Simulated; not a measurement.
## Calculated electric field gradients for WO3 under strain

The cell is a Materials Project structure (computed, not necessarily an observed phase), relaxed with PBE at fixed cell and then changed (x stretched by 2 %).

```cif
data_structure
_symmetry_space_group_name_H-M 'P 1'
_symmetry_Int_Tables_number 1
_cell_length_a 5.3413
_cell_length_b 5.2366
_cell_length_c 7.8992
_cell_angle_alpha 90.000
_cell_angle_beta 90.000
_cell_angle_gamma 90.000
_cell_volume 220.94
loop_
_atom_site_label
_atom_site_type_symbol
_atom_site_fract_x
_atom_site_fract_y
_atom_site_fract_z
_atom_site_occupancy
W1 W 0.00000 0.50000 0.21609 1
W2 W 0.00000 0.50000 0.71609 1
W3 W 0.50000 0.00000 0.28391 1
W4 W 0.50000 0.00000 0.78391 1
O5 O 0.29825 0.29825 0.75000 1
O6 O 0.79825 0.79825 0.25000 1
O7 O 0.29825 0.70175 0.25000 1
O8 O 0.20175 0.20175 0.25000 1
O9 O 0.79825 0.20175 0.75000 1
O10 O 0.70175 0.70175 0.75000 1
O11 O 0.20175 0.79825 0.75000 1
O12 O 0.70175 0.29825 0.25000 1
O13 O 0.00000 0.50000 0.99378 1
O14 O 0.50000 0.00000 0.50622 1
O15 O 0.00000 0.50000 0.49378 1
O16 O 0.50000 0.00000 0.00622 1
```

Atoms are numbered from 1 in the order listed; like atoms form one site, named after its first atom.

All values are calculated (DFT, PBE, plane waves and PAW (field gradients read without the response of the frozen cores, which leaves them typically 4 to 6 % off), scalar-relativistic, 420 eV cutoff, Γ-centred 4×4×3 k-points, Fermi–Dirac smearing 0.02 eV), not measured.

Conventions: |V_zz| ≥ |V_yy| ≥ |V_xx|, η = (V_xx − V_yy)/V_zz, C_Q = eQV_zz/h.

17O: I = 5/2, Q = -25.58 mb. Quadrupole moments are those of Pyykkö's year-2017 table.

Problem. Which values are expected at the nuclei?

Solution. 

| site | atoms (order as listed) | first shell | V_zz (10²¹ V/m²) | η | C_Q (MHz) |
| --- | --- | --- | --- | --- | --- |
| W | 1, 2, 3, 4 | 6 O at 1.76–2.19 Å | 12.26 | 0.64 | – |
| O5 | 5, 6, 7, 8, 9, 10, … | 2 W at 1.92–1.93 Å, angle 158° | 5.08 | 0.48 | -3.14 |
| O13 | 13, 14, 15, 16 | 2 W at 1.76–2.19 Å, angle 180° | 1.76 | 0.30 | -1.09 |

At O5 and O13 V_zz points along the line of its two bonds (within 11°) in each case. At W V_zz points along its shortest bond, to O (within 1°).

W has no stable isotope with a ground-state quadrupole moment in the table, so no C_Q is given.

Without spin–orbit coupling the gradients at and beside W can be off by some per cent, at some sites by more. The atoms aren't relaxed in the changed cell (largest force 0.3 eV/Å).

Run time: the run behind this (16 atoms in its input) took 14 s (wall time) on one thread of AMD EPYC 9R14 (Zen 4), with a peak memory of 0.61 GiB. Command: `dft run input.yaml --threads 1 --pin off --max-ram 3072MiB --backend cpu --events-out ev --progress --plain --runs-dir out`. The host was shared, and the program was a development build.
